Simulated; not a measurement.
A relaxed cell of LiV2O5 is given with its symmetry left out. The cell was found from a structure generator's guess, not taken from experiment.

All numbers below come from an electronic-structure code, DFT PBE, scalar-relativistic, plane waves, PAW. Cutoff 420 eV, Γ-centred mesh, Gaussian smearing, no spin polarisation.

```yaml
crystal:
  lattice:
    - [6.18326, 0.00000, 0.00000]
    - [-3.09163, 5.35486, 0.00000]
    - [0.00000, 0.00000, 3.71793]
  atoms:
    - { symbol: Li, position: [0.00000, 0.00000, 0.00000] }
    - { symbol: V, position: [0.33333, 0.66667, 0.50000] }
    - { symbol: V, position: [0.66667, 0.33333, 0.50000] }
    - { symbol: O, position: [0.33333, 0.66667, 0.00000] }
    - { symbol: O, position: [0.00000, 0.50000, 0.50000] }
    - { symbol: O, position: [0.50000, 0.50000, 0.50000] }
    - { symbol: O, position: [0.50000, 0.00000, 0.50000] }
    - { symbol: O, position: [0.66667, 0.33333, 0.00000] }
```

The zero of energy is the elements' standard structures at the same level (O₂ as a molecule); no fitted shifts are applied.

Problem. What space group does it have?

Solution. P6/mmm (No. 191). Conventional cell: a = 6.183 Å, c = 3.718 Å. Around Li lie 18 O at 3.57–3.61 Å and 2 Li at 3.72 Å (long contacts); V has 5 O at 1.78–1.86 Å; O on a site of symmetry -6m2 is surrounded by 2 V at 1.86 Å, 6 O at 2.58 Å, 3 Li at 3.57 Å and 5 O at 3.57–3.72 Å; O on a site of symmetry mmm has 2 V at 1.78 Å, 4 O at 2.58 Å, 4 O at 3.09 Å and 4 Li at 3.61 Å.

Problem. What is its formation energy per atom?

Solution. −1.94 eV/atom. A negative formation energy is needed for stability but isn't enough: competing phases decide.

Problem. Is it a metal?

Solution. Yes, bands cross the Fermi level on the 6×6×10 mesh.

Problem. From what recipe could a structure generator have reached it?

Solution. One such recipe: 5-connected net, bridging atoms on its edges, guests in its cages (P6/mmm, No. 191). Other recipes can lead to the same cell.

The last run used a 6×6×10 mesh (in the run's order of axes) for its 8-atom cell and Gaussian smearing of 0.10 eV. In such compounds of V a zero gap at this level may well be an artefact, since no Hubbard U is applied. An odd number of electrons in the primitive cell allows no gap without spin; a larger cell or a magnetic state could open one. Trial moments died out on the coarse mesh, so the last step has no spin; another magnetic start might hold. Symmetry constrained the relaxation, so the result can be a saddle point.

Wall times with 8 atoms in the input, where recorded: PBE single point, 14 s; PBE cell relaxation (3 runs), 10 s to 1.7 min each. They ran on one thread of Arm Neoverse V2. Launch command: `dft run input.yaml --threads 1 --pin off --max-ram 2560MiB --backend cpu --events-out ev --progress --plain --runs-dir out`. Each time covers all that its run computed. The hosts were shared with other jobs. The program was a development build.
